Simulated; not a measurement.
Level of theory: DFT PBE, scalar-relativistic, plane waves, PAW. Settings: cutoff 420 eV, Γ-centred meshes spaced at most about 0.3 Å⁻¹, and about 0.25 Å⁻¹ or finer for metals (2π included), Gaussian smearing. No spin polarisation in the final relaxations.

Each of these unrelaxed guesses is relaxed in cell and atoms within its symmetry. A guess keeps its type if space group and coordination stay and the shape of the cell changes little (axis ratios within about 15 %, angles within 6°); the volume may change.

1. Hg2Pb

```cif
data_structure
_symmetry_space_group_name_H-M 'P-3m1'
_symmetry_Int_Tables_number 164
_cell_length_a 3.4146
_cell_length_b 3.4146
_cell_length_c 8.3641
_cell_angle_alpha 90.000
_cell_angle_beta 90.000
_cell_angle_gamma 120.000
_cell_volume 84.46
loop_
_atom_site_label
_atom_site_type_symbol
_atom_site_symmetry_multiplicity
_atom_site_Wyckoff_symbol
_atom_site_fract_x
_atom_site_fract_y
_atom_site_fract_z
_atom_site_occupancy
Hg1 Hg 2 d 0.33333 0.66667 0.66667 1
Pb1 Pb 1 a 0.00000 0.00000 0.00000 1
```

2. Mg2Zn3S5

```cif
data_structure
_symmetry_space_group_name_H-M 'I-4m2'
_symmetry_Int_Tables_number 119
_cell_length_a 3.8131
_cell_length_b 3.8131
_cell_length_c 26.9626
_cell_angle_alpha 90.000
_cell_angle_beta 90.000
_cell_angle_gamma 90.000
_cell_volume 392.03
loop_
_atom_site_label
_atom_site_type_symbol
_atom_site_symmetry_multiplicity
_atom_site_Wyckoff_symbol
_atom_site_fract_x
_atom_site_fract_y
_atom_site_fract_z
_atom_site_occupancy
Mg1 Mg 4 e 0.50000 0.50000 0.10000 1
Zn1 Zn 4 e 0.00000 0.00000 0.20000 1
Zn2 Zn 2 a 0.00000 0.00000 0.00000 1
S1 S 2 d 0.50000 0.00000 0.25000 1
S2 S 4 f 0.00000 0.50000 0.35000 1
S3 S 4 f 0.50000 0.00000 0.45000 1
```

3. Au4S

```cif
data_structure
_symmetry_space_group_name_H-M 'P-43m'
_symmetry_Int_Tables_number 215
_cell_length_a 5.3763
_cell_length_b 5.3763
_cell_length_c 5.3763
_cell_angle_alpha 90.000
_cell_angle_beta 90.000
_cell_angle_gamma 90.000
_cell_volume 155.40
loop_
_atom_site_label
_atom_site_type_symbol
_atom_site_symmetry_multiplicity
_atom_site_Wyckoff_symbol
_atom_site_fract_x
_atom_site_fract_y
_atom_site_fract_z
_atom_site_occupancy
S1 S 1 a 0.00000 0.00000 0.00000 1
Au1 Au 4 e 0.25000 0.25000 0.25000 1
```

4. NbC2

```cif
data_structure
_symmetry_space_group_name_H-M 'R-3m:H'
_symmetry_Int_Tables_number 166
_cell_length_a 2.8985
_cell_length_b 2.8985
_cell_length_c 15.4936
_cell_angle_alpha 90.000
_cell_angle_beta 90.000
_cell_angle_gamma 120.000
_cell_volume 112.73
loop_
_atom_site_label
_atom_site_type_symbol
_atom_site_symmetry_multiplicity
_atom_site_Wyckoff_symbol
_atom_site_fract_x
_atom_site_fract_y
_atom_site_fract_z
_atom_site_occupancy
Nb1 Nb 3 a 0.00000 0.00000 0.00000 1
C1 C 6 c 0.33333 0.66667 0.91667 1
```

Problem. Which keep their type?

Solution. Guesses 1, 2 and 3 keep their type.

| guess | kept | start group | end group | V start (Å³/atom) | V end | b/a and c/a, end over start | nearest neighbours start | nearest neighbours end |
| --- | --- | --- | --- | --- | --- | --- | --- | --- |
| 1 | yes | P-3m1 | P-3m1 | 28.2 | 28.4 | 1.00, 0.94 | Hg 12, Pb 12 | Hg 12, Pb 12 |
| 2 | yes | I-4m2 | I-4m2 | 19.6 | 21.3 | 1.00, 1.00 | Mg 4, S 4, Zn 4 | Mg 4, S 4, Zn 4 |
| 3 | yes | P-43m | P-43m | 31.1 | 20.6 | 1.00, 1.00 | Au 1, S 4 | Au 1, S 4 |
| 4 | no | R-3m | R-3m | 12.5 | 9.0 | 1.00, 0.85 | C 3, Nb 6 | C 3, Nb 8 |

Neighbours count within 15 % of an atom's shortest distance; end groups are read at 0.02 Å (0.05 Å in metals).

These runs have no spin–orbit coupling, which can matter for Au, Hg and Pb. Cells relaxed within their symmetry can be saddle points.

Timing: 4 of the runs behind this (PBE cell relaxation; inputs of 3 to 10 atoms) needed 53 s to 3.5 min of wall time each, on 1 to 4 threads of AMD EPYC (Zen 3) or Intel Xeon at 2.7 GHz. Launch command of the longest: `dft run input.yaml --threads 1 --pin off --max-ram 2560MiB --backend cpu --events-out ev --progress --plain --runs-dir out`. The hosts were shared, so the times are rough. The program was a development build.
